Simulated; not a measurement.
An ordered 8-atom cell of InGaN2 on the zincblende lattice (I-42d), relaxed with r2SCAN. It is tetragonal, I-42d (No. 122); a = 4.771 Å, c = 9.365 Å in the conventional setting, 13.32 Å³ an atom. Ga has 4 N at 1.96 Å; N has 2 Ga at 1.96 Å and 2 In at 2.16 Å; In has 4 N at 2.16 Å.

3 runs of the program on this cell differ in the functional (and in the settings that go with it). Levels are in eV from each run's valence top; v1 is the last filled band, c1 the first empty one.

Run A, mean stress -0.8 GPa (compression positive):
```tsv
point	v5	v3	v1	c1	c2	c3
Γ	-2.48	-0.04	0.00	1.50	4.02	7.00
X	-1.26	-0.92	-0.80	4.90	4.90	6.66
P	-1.92	-1.07	-0.87	5.28	5.28	6.22
N	-2.36	-1.69	-0.91	5.21	5.34	6.98
```

Run B, mean stress -1.0 GPa (compression positive):
```tsv
point	v5	v3	v1	c1	c2	c3
Γ	-2.51	-0.04	0.00	2.15	4.72	7.73
X	-1.29	-0.94	-0.83	5.61	5.61	7.40
P	-1.95	-1.09	-0.89	6.00	6.00	6.93
N	-2.40	-1.73	-0.94	5.95	6.07	7.71
```

Run C, mean stress +4.9 GPa (compression positive):
```tsv
point	v5	v3	v1	c1	c2	c3
Γ	-2.31	-0.05	0.00	0.45	3.00	5.78
X	-1.16	-0.86	-0.75	3.61	3.61	5.24
P	-1.80	-0.99	-0.81	3.96	3.96	4.88
N	-2.19	-1.58	-0.86	3.92	4.09	5.75
```

Task: Match the runs to PBE, HSE06, PBE0.

Result: A is HSE06, B is PBE0, C is PBE. In order of the gap: PBE 0.45, HSE06 1.50, PBE0 2.15 eV.

Spin-unpolarised throughout. Whether this structure exists isn't addressed.

No spin-orbit coupling is included; it can move band edges with weight on the heavy atoms by tenths of an eV.

The stress of a hybrid is loosely converged in these runs.

The meshes of the hybrids are coarse, so their gaps aren't converged to the digits shown.

Wall-clock times with 8 atoms in the input: PBE band structure, 5.7 s; r2SCAN relaxation, 14 s; PBE relaxation, 29 s; HSE06 single point, 50 s; PBE0 single point, 51 s. They ran on 4 threads of Intel Xeon 6975P-C (Granite Rapids). Launch command: `dft run input.yaml --threads 4 --pin off --max-ram 6451MiB --backend cpu --events-out ev --progress --plain --runs-dir out`. This isn't a like-for-like benchmark. The hosts were shared, so the times are rough. The program was a development build.
